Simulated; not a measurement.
Level of theory: DFT PBE, scalar-relativistic, plane waves, PAW. All cells share a 420 eV cutoff and Γ-centred k meshes spaced at most about 0.3 Å⁻¹ (about 0.25 or finer for metals, 2π included). No spin polarisation.

Temperature and zero-point effects are left out.

Compare these two cells of Ga2Te2S, each relaxed at this level.

A.

Space group I4/mmm (No. 139). a = 4.314 Å, b = 4.314 Å, c = 13.750 Å, α = 90.00°, β = 90.00°, γ = 90.00°
```
atom  site  symmetry       x       y       z
  Ga    4d      -4m2  0.5000  0.0000  0.2500
  Te    4e       4mm  0.0000  0.0000  0.3796
   S    2a     4/mmm  0.0000  0.0000  0.0000
```

B.

Space group I4/mmm (No. 139). a = 5.706 Å, b = 5.706 Å, c = 7.516 Å, α = 90.00°, β = 90.00°, γ = 90.00°
| atom | site | symmetry | x | y | z |
| --- | --- | --- | --- | --- | --- |
| Ga | 4e | 4mm | 0.0000 | 0.0000 | 0.6770 |
| Te | 4d | -4m2 | 0.0000 | 0.5000 | 0.2500 |
| S | 2a | 4/mmm | 0.0000 | 0.0000 | 0.0000 |

Question: Which form is favoured at zero pressure, and by what margin per atom?

Answer: B is lower, by 89 meV/atom. A has space group I4/mmm (No. 139), 25.6 Å³/atom and no gap on its mesh; B has space group I4/mmm (No. 139), 24.5 Å³/atom and no gap. Counting S or Te atoms around Ga (for each partner element, those within 1.25 times its shortest distance or 1.15 times the sum of covalent radii, where it is the nearest in units of that sum or under 1.3), A has Ga 4 and B has Ga 5. The denser one is the lower, and pressure would at first widen the difference. Even the lower one lies +0.07 eV/atom against the reference forms of the elements (uncorrected), so neither is stable at this level. In A, Ga has 4 Te at 2.80 Å and 4 Ga at 3.05 Å; around Te lie 4 Ga at 2.80 Å, 1 Te at 3.31 Å and 4 S at 3.47 Å; around S lie 8 Te at 3.47 Å (long against the sum of covalent radii). In B, Ga is surrounded by 1 S at 2.43 Å, 1 Ga at 2.66 Å and 4 Te at 2.91 Å; around Te lie 4 Ga at 2.91 Å; S has 2 Ga at 2.43 Å. Both come from invented guesses. The lowest form computed isn't among them: it has space group P4/mmm (No. 123), 31.3 Å³/atom and lies 238 meV/atom below the best shown.

Spin–orbit coupling, which can matter for Te, is left out. Cells relaxed within their symmetry can be saddle points. Some types were kept out of the candidates beforehand, so the set may lack a known form.
